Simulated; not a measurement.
Method: DFT PBE, scalar-relativistic, plane waves, PAW. Settings: cutoff 420 eV, Γ-centred meshes spaced at most about 0.3 Å⁻¹, and about 0.25 Å⁻¹ or finer for metals (2π included), Gaussian smearing. No spin polarisation.

All energies are static (0 K, no zero-point motion).

Task: Order these relaxed structures of Zn₂S by energy, lowest first, with the energy over the lowest of them.
A.

```xyz
9
Lattice="2.6599 -2.6303 0.0000 2.6599 2.6303 0.0000 -1.5277 0.0000 12.7553" Properties=species:S:1:pos:R:3 pbc="T T T"
Zn   -0.1973    1.0621   11.3533
Zn    3.9894    1.0621    1.4019
Zn    3.2968   -0.5476    6.6363
Zn    0.4954   -0.5476    6.1189
Zn    1.4439    1.1586    4.2701
Zn    2.3483    1.1586    8.4851
S     2.6599    2.3776    0.0000
S     2.6655   -0.2562    2.8144
S     1.1266   -0.2562    9.9408
```

B.

```xyz
12
Lattice="9.0903 0.0000 0.0000 0.0000 3.9936 0.0000 0.0000 0.0000 6.3271" Properties=species:S:1:pos:R:3 pbc="T T T"
Zn    8.1625    0.9984    0.1729
Zn    5.4730    2.9952    3.3365
Zn    3.6173    0.9984    2.9907
Zn    0.9279    2.9952    6.1543
Zn    9.0008    2.9952    2.0354
Zn    4.4556    2.9952    1.1281
Zn    4.6347    0.9984    5.1990
Zn    0.0896    0.9984    4.2917
S     7.5522    0.9984    2.4887
S     6.0833    2.9952    5.6523
S     3.0071    0.9984    0.6749
S     1.5381    2.9952    3.8385
```

Result: A (0 meV/atom), B (135 meV/atom). Forms: A C2; B Pnma. Counting S atoms around Zn (those within 1.25 times the shortest such distance or 1.15 times the sum of covalent radii, 1.27 where that leaves under three; the shortest distance is added where it exceeds 1.18 times the sum of covalent radii; a slash parts the counts of unlike sites): A has Zn 2/4/5 from 3.9 Å; B has Zn 1/3. Origin: A, invented, then shaken at random and relaxed again; B, invented.

Weakly bound directions are ill-defined at this level, which has no dispersion term (Pnma), and this can change margins and order among such cells. Cells relaxed within their symmetry can be saddle points. Some structure types and database cells were kept out of the candidates from the start, so a known form may be missing.
